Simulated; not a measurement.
Cu started on a Cs site next to Cs started in the widest void in cubic perovskite CsSnBr3, 41 atoms, charge 0

All numbers come from an electronic-structure code (PAW, plane waves, no spin–orbit coupling) at the single k point (¼, ¼, ¼) without its symmetry partners. The atoms were relaxed with PBEsol in a fixed cell; other functionals are single points on those atoms unless said otherwise. The valence top and gap of the host come from its small cell on a dense mesh, with the band extrema sought between the mesh points, lined up by the mean potential, PBEsol gap 0.17 eV, r²SCAN gap 0.41 eV.

Relaxed structure:

```yaml
crystal:
  lattice:
    - [11.50000, 0.00000, 0.00000]
    - [0.00000, 11.50000, 0.00000]
    - [0.00000, 0.00000, 11.50000]
  atoms:
    - { symbol: Cs, position: [0.00897, 0.01486, 0.99935] }
    - { symbol: Cs, position: [0.98225, 0.97477, 0.46291] }
    - { symbol: Cs, position: [0.99903, 0.50290, 0.99599] }
    - { symbol: Cs, position: [0.00775, 0.47145, 0.49183] }
    - { symbol: Cs, position: [0.47775, 0.00644, 0.02223] }
    - { symbol: Cs, position: [0.45108, 0.98577, 0.48339] }
    - { symbol: Cs, position: [0.50133, 0.48371, 0.99308] }
    - { symbol: Cs, position: [0.47264, 0.48018, 0.49643] }
    - { symbol: Cu, position: [0.81695, 0.68775, 0.71072] }
    - { symbol: Sn, position: [0.23651, 0.24379, 0.24495] }
    - { symbol: Sn, position: [0.23972, 0.24340, 0.74519] }
    - { symbol: Sn, position: [0.23483, 0.74006, 0.24563] }
    - { symbol: Sn, position: [0.23402, 0.74555, 0.74968] }
    - { symbol: Sn, position: [0.73667, 0.23957, 0.23983] }
    - { symbol: Sn, position: [0.74059, 0.25399, 0.73076] }
    - { symbol: Sn, position: [0.73399, 0.73575, 0.25739] }
    - { symbol: Sn, position: [0.67726, 0.84153, 0.78456] }
    - { symbol: Br, position: [0.23773, 0.25281, 0.99577] }
    - { symbol: Br, position: [0.24019, 0.23503, 0.49508] }
    - { symbol: Br, position: [0.28025, 0.73178, 0.99757] }
    - { symbol: Br, position: [0.19962, 0.74957, 0.49738] }
    - { symbol: Br, position: [0.73618, 0.19842, 0.99430] }
    - { symbol: Br, position: [0.73956, 0.31242, 0.49247] }
    - { symbol: Br, position: [0.67027, 0.74923, 0.02222] }
    - { symbol: Br, position: [0.80541, 0.70487, 0.50435] }
    - { symbol: Br, position: [0.98677, 0.22936, 0.24572] }
    - { symbol: Br, position: [0.99060, 0.22381, 0.73778] }
    - { symbol: Br, position: [0.98395, 0.75889, 0.20176] }
    - { symbol: Br, position: [0.98951, 0.76451, 0.80270] }
    - { symbol: Br, position: [0.48558, 0.25249, 0.24529] }
    - { symbol: Br, position: [0.48988, 0.26817, 0.74608] }
    - { symbol: Br, position: [0.48201, 0.72763, 0.29822] }
    - { symbol: Br, position: [0.48702, 0.73442, 0.68619] }
    - { symbol: Br, position: [0.24048, 0.99202, 0.23864] }
    - { symbol: Br, position: [0.26097, 0.99337, 0.76198] }
    - { symbol: Br, position: [0.22440, 0.49171, 0.25196] }
    - { symbol: Br, position: [0.22351, 0.49367, 0.73846] }
    - { symbol: Br, position: [0.71800, 0.98670, 0.27261] }
    - { symbol: Br, position: [0.72356, 0.02202, 0.62106] }
    - { symbol: Br, position: [0.74997, 0.48592, 0.20656] }
    - { symbol: Br, position: [0.76016, 0.50148, 0.78689] }
```

Chemical potentials μ are those of reference phases of the elements at zero temperature by the same functional (the usual solids, diamond for C, grey Sn, and the molecules H2, N2, O2, F2, Cl2, Br2 and S8).

```
functional  E(defect) − E(host) − Σ nμ + q·E_VBM (eV)  monopole (eV)  alignment (eV)  formation energy at E_F = VBM (eV)  moment (μB)             wall time, shared host
    PBEsol                                       2.02           0.00            0.00                                2.02          1.0  80 s on NVIDIA GB300 (relaxation)
    r²SCAN                                       2.00           0.00            0.00                                2.00          1.0               12 s on NVIDIA GB300
```

r²SCAN one-electron levels near the gap (the ten most localised at most), from the host's valence top:

```csv
level (eV),spin,filling,atoms sharing it,element of the atom with most weight
0.36,down,0.00,4.9,Sn
```

All elements are taken at their own reference at once; growth conditions shift these energies, within the limits that competing phases set.

The ideal cubic host may itself distort, and that gain is in these energies.

One k point and a cell of this size can leave errors of several tenths of an eV in such numbers.
